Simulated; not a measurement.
Theory: DFT PBE, scalar-relativistic, plane waves, PAW. Each cell gets a short relaxation within its symmetry: 420 eV, a coarse mesh through Γ, smearing of 0.15 eV, at most 16 steps to 0.08 eV/Å and 0.8 GPa. Magnetic atoms start with parallel moments. Energies are free energies per atom, good to about 0.1 eV/atom between metallic cells, end volumes are rough, and groups of ends are read at 0.1 Å.

Two unrelaxed guesses for NiF4:

A.

```xyz
10
Lattice="0.0000 3.9993 3.9993 3.9993 0.0000 3.9993 3.9993 3.9993 0.0000" Properties=species:S:1:pos:R:3 pbc="T T T"
Ni    3.9993    3.9993    3.9993
Ni    0.0000    0.0000    0.0000
F     1.6462    3.9993    3.9993
F     6.3524    3.9993    3.9993
F     3.9993    1.6462    3.9993
F     3.9993    6.3524    3.9993
F     3.9993    3.9993    1.6462
F     3.9993    3.9993    6.3524
F     1.9997    1.9997    1.9997
F     5.9990    5.9990    5.9990
```

B.

```xyz
5
Lattice="3.8547 0.0000 0.0000 0.0000 3.8547 0.0000 0.0000 0.0000 3.8547" Properties=species:S:1:pos:R:3 pbc="T T T"
Ni    1.9273    1.9273    1.9273
F     0.0000    0.0000    0.0000
F     1.9273    1.9273    0.0000
F     1.9273    0.0000    1.9273
F     0.0000    1.9273    1.9273
```

Question: Which is lower as given, and which after relaxing?

Answer: As given, B is lower by 0.39 eV/atom. Relaxed, both fall into the same structure; the 0.03 eV/atom left between them can come from the coarse meshes, unlike moments or the loose tolerances. A goes from Fm-3m at 12.8 Å³/atom to Pm-3m at 11.1 Å³/atom and gains 0.38 eV/atom. B goes from Pm-3m at 11.5 Å³/atom to Pm-3m at 10.7 Å³/atom and gains 0.01 eV/atom. The closest pair in A goes from Ni–F at 1.65 Å to Ni–F at 1.89 Å. The closest pair in B goes from Ni–F at 1.93 Å to Ni–F at 1.89 Å. At the end, in A: around Ni lie 6 F at 1.91 Å; around F on a site of symmetry 4/mmm lie 2 Ni at 1.91 Å and 12 F at 2.70 Å; F on a site of symmetry m-3m has 12 F at 2.70 Å (long contacts). The lowest end among all the guesses of this search lies 0.29 eV/atom under the better of the two.

No Hubbard U is applied to the 3d shell of Ni. Other magnetic orders may lie lower.

Of two of the runs behind this (PBE cell relaxation; inputs of 5 to 10 atoms), the shorter took 7.5 s of wall time and the longer 52 s, on one thread of Arm Neoverse V1. Launch command: `dft run input.yaml --threads 1 --pin off --max-ram 2560MiB --backend cpu --events-out ev --progress --plain --runs-dir out`. The hosts were shared, and the program was a development build.
